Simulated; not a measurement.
# SiO₂ under strain — O-17 NMR of the central transition

Cell: a structure deposited in the COD, relaxed with PBE at fixed cell and then changed (z compressed by 1 %, ions relaxed).

```xyz
24
Lattice="7.1600 0.0000 0.0000 0.0000 7.1600 0.0000 0.0000 0.0000 7.0884" Properties=species:S:1:pos:R:3 pbc="T T T"
Si    1.8071    2.1162    1.7895
Si    1.7729    5.0438    5.3337
Si    5.3871    1.4638    5.2989
Si    5.3529    5.6962    1.7547
Si    7.4858    7.1698    7.0961
Si    3.2542   -0.0098    3.5519
Si    3.9058    3.5702   -0.0077
Si   -0.3258    3.5898    3.5365
O     1.2802    1.2065    0.5511
O     2.2998    5.9535    4.0953
O     4.8602    2.3735    6.5373
O     5.8798    4.7865    2.9931
O     4.8510    4.7909    0.5017
O     5.8890    2.3691    4.0459
O     1.2710    5.9491    6.5867
O     2.3090    1.2109    3.0425
O     0.5500    4.1163    4.8000
O     4.1300    6.6237    2.2884
O     6.6100    0.5363    5.8326
O     3.0300    3.0437    1.2558
O     4.1932    0.4915    4.7794
O     2.9668    4.0715    5.8532
O     6.5468    6.6685    1.2352
O     0.6132    3.0885    2.3090
```

Atom numbers follow the list; atoms alike are taken as one site, whose name carries the number of the first.

Method: Kohn–Sham DFT, PBE, plane waves and PAW, scalar-relativistic, 420 eV cutoff, Γ-centred 4×4×4 k-points, Fermi–Dirac smearing 0.02 eV.

O-17 has I = 5/2 and Q = -25.58 mb (Pyykkö 2018); at 9.4 T its Larmor frequency is ν₀ = 54.3 MHz. Only the quadrupole interaction is simulated: positions count from each site's isotropic chemical shift, and shift anisotropy, dipolar and J coupling are left out.

(1) What does the O-17 spectrum (static powder) show for each site?

Answers

(1) 

```csv
site,first shell,C_Q (MHz),η,P_Q (MHz),δ_QIS (ppm),breadth (kHz)
O9,"2 Si at 1.62 Å, angle 149°",-6.12,0.13,6.14,-76.7,24.1
O13,"2 Si at 1.63 Å, angle 147°",-6.06,0.15,6.08,-75.3,23.9
O17,"2 Si at 1.62–1.63 Å, angle 148°",-6.08,0.15,6.10,-75.8,24.1
O21,"2 Si at 1.62–1.63 Å, angle 148°",-6.09,0.14,6.11,-76.1,24.0
```

δ_QIS = −(ν_Q²/30ν₀²)[I(I+1) − 3/4](1 + η²/3) × 10⁶ ppm with ν_Q = 3|C_Q|/[2I(2I−1)]; it falls as 1/B₀² in ppm, and the breadth as 1/B₀ in kHz.

At O9, O13, O17 and O21 V_zz runs parallel to the line that joins its two neighbours (within 1°) in each case.

The database positions were far from equilibrium, so the relaxed structure may not be the compound's real one.

Cost: the run behind this (24 atoms in its input) took 2.1 min of wall time on 4 threads of Intel Xeon 6975P-C (Granite Rapids), with a peak memory of 1.5 GiB. Command: `dft run input.yaml --threads 4 --pin off --max-ram 8192MiB --backend cpu --events-out ev --progress --plain --runs-dir out`. The host was shared with other jobs. The program was a development build.
